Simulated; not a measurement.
SiSe: input and output

The input, for the program (plane waves, PAW):

```yaml
crystal:
  lattice:
    - [0.0, 3.764022, 0.0]
    - [8.033976, -1.882011, 0.0]
    - [-2.407746, 0.0, -9.349842]
  atoms:
    - { symbol: Se, position: [0.45971, 0.91942, 0.17264] }
    - { symbol: Se, position: [0.54029, 0.08058, 0.82736] }
    - { symbol: Se, position: [0.15659, 0.31318, 0.55126] }
    - { symbol: Se, position: [0.84341, 0.68682, 0.44874] }
    - { symbol: Si, position: [0.75885, 0.5177, 0.1994] }
    - { symbol: Si, position: [0.24115, 0.4823, 0.8006] }
    - { symbol: Si, position: [0.43676, 0.87352, 0.4173] }
    - { symbol: Si, position: [0.56324, 0.12648, 0.5827] }
    - { symbol: Se, position: [0.15828, 0.31656, 0.17774] }
    - { symbol: Se, position: [0.84172, 0.68344, 0.82226] }
    - { symbol: Si, position: [0.86261, 0.72522, 0.0809] }
    - { symbol: Si, position: [0.13739, 0.27478, 0.9191] }
  symmetry: { tolerance: 0.0003 }
kpoints:
  mp_grid: { grid: [6, 6, 3], shift: [0, 0, 0] }
  band_path:
    path:
      - [0.0, 0.0, 0.0]
      - [-0.52925761, 0.2646288, 0.0]
      - [-0.47074239, -0.2646288, 0.0]
      - [0.0, -0.5, 0.0]
      - [0.0, 0.0, 0.0]
      - [0.0, -0.5, 0.5]
      - [-0.48288511, -0.25855745, 0.5]
      - [-0.51711489, 0.25855745, 0.5]
      - [0.0, 0.0, 0.5]
      - [0.0, 0.0, 0.0]
      - [-0.5, 0.0, 0.5]
    npoints: 6
magnetization:
  spin_polarized: false
scf:
  occupations: { method: methfessel_paxton, width: 0.21 }
  lower_state_search: "off"
  max_iter: 200
hamiltonian:
  pseudopotentials: { kind: paw }
  xc: r2scan
basis:
  ecutwfc: 500
  fft_grid_basis: typed
output:
  forces: true
  stress: true
  eigenvalues: true
  bader: true
  populations: true
  elf: true
  write_potential: true
  volumetric_format: npy
  dos:
    e_range: [-12, 8]
    de: 0.05
    projected: { site_lists: { Se: [Se], Si: [Si] } }
checkpoint:
  read: saved_state
```

The run starts from an earlier solution of this cell. 

Excerpt of what it printed:

```
SCF iter   1: F=—  Δρ=1.29e-3  dr2=1.76e-2  dr2_τ=1.37e-4
SCF iter   2: F=—  S|Δr|=    0.00e0  Δρ=4.55e-4  dr2=1.08e-3  dr2_τ=2.38e-5
SCF iter   3: F=—  S|Δr|=    0.00e0  Δρ=2.23e-4  dr2=4.74e-4  dr2_τ=2.98e-6
SCF iter   4: F=—  S|Δr|=    0.00e0  Δρ=5.03e-5  dr2=2.14e-5  dr2_τ=1.36e-7
SCF iter   5: F=—  S|Δr|=    0.00e0  Δρ=1.57e-5  dr2=1.72e-6  dr2_τ=3.89e-8
SCF iter   6: F=—  S|Δr|=    0.00e0  Δρ=5.95e-6  dr2=3.59e-7  dr2_τ=1.77e-9
SCF iter   7: F=-36699.6586 eV  S|Δr|=    0.00e0  Δρ=2.09e-6  dr2=2.07e-8  dr2_τ=3.89e-10
Free energy (F): -36699.6586 eV
Harris-Foulkes:  -36699.6586 eV  (|F-HF|=1.05e-9)
Internal energy: -36699.6459 eV  (E = F + TS)
E sigma→0 (E₀):  -36699.6554 eV
Entropy (-TS):   -0.0127 eV (-1.062 meV/atom)
Fermi energy:    8.0503 eV
Step filling:    the computed levels leave a gap of 0.0022 eV = 0.0 smearing widths at the electron count; against every level under it full and every level over it empty, smearing changes F+E_penalty+E_count by -6.248 meV and its σ→0 estimate by -3.063 meV
--- Per-component energies (eV) ---
  E_band       = -2513.7853
  E_kinetic    = 946.5023
  E_local      = -16571.9276  (includes V_loc(G=0)·N_el)
  E_nonlocal   = -3417.7130
  E_hartree    = 8096.1006
  E_xc         = -894.1092
  E_vxc        = -929.2969  (∫ρ·V_xc dr)
  E_paw        = -14667.8238  (= ΣΔE_a)
  E_vpaw       = 1221.9993  (= ΣTr[D̂ρ^β])
  E_aug_tail   = -0.0012  (compensation charges beyond the density's cutoff)
  E_vtau       = 44.4469  (kinetic-family band-sum trace: ∫τ·v_τ [+ j·A + Jᵃ·Aᵃ] dr)
  E_ewald      = -10179.6266
  E_core_change = -11.0472  (= ΣΔE_core)
  E_smearing   = -0.0127  (= −TS)
--- Forces (eV/Å), atoms counted from 1 ---
  atom   1  Se    -0.0814     0.0000    -0.2222
  atom   2  Se     0.0814     0.0000     0.2222
  atom   3  Se    -0.1458     0.0000    -0.1735
  atom   4  Se     0.1458     0.0000     0.1735
  atom   5  Si    -1.0879     0.0000     0.1905
  atom   6  Si     1.0879     0.0000    -0.1905
  atom   7  Si    -0.1759     0.0000     0.2206
  atom   8  Si     0.1759     0.0000    -0.2206
  atom   9  Se    -0.0279     0.0000    -0.1052
  atom  10  Se     0.0279     0.0000     0.1052
  atom  11  Si     0.3194     0.0000     0.8168
  atom  12  Si    -0.3194     0.0000    -0.8168
--- Stress (GPa, compression-positive) ---
        2.4881       0.0000      -0.6072
        0.0000      -2.5999       0.0000
       -0.6072       0.0000       1.8437
  P = ⅓ Tr σ = 0.5773 GPa (5.773 kbar)
--- Bader charges: 12 sites ---
  site symbol  charge [e]  shift [e]
     0     Se     -0.7503     0.0019
     1     Se     -0.7503     0.0019
     2     Se     -0.7480     0.0017
     3     Se     -0.7480     0.0017
     4     Si      0.7668     0.0001
     5     Si      0.7668     0.0001
     6     Si      0.7212     0.0014
     7     Si      0.7212     0.0014
     8     Se     -0.7932     0.0033
     9     Se     -0.7932     0.0033
    10     Si      0.8035     0.0054
    11     Si      0.8035     0.0054
```

Origin: a known structure type with other elements, at an estimated volume, so it need not be a known compound. Caveats: many states at the Fermi level without spin polarisation, so a magnetic state may lie lower; wide smearing.

Timing: the run behind this (12 atoms in its input) took 3 min of wall time on one thread (processor not recorded). The program was a development build.
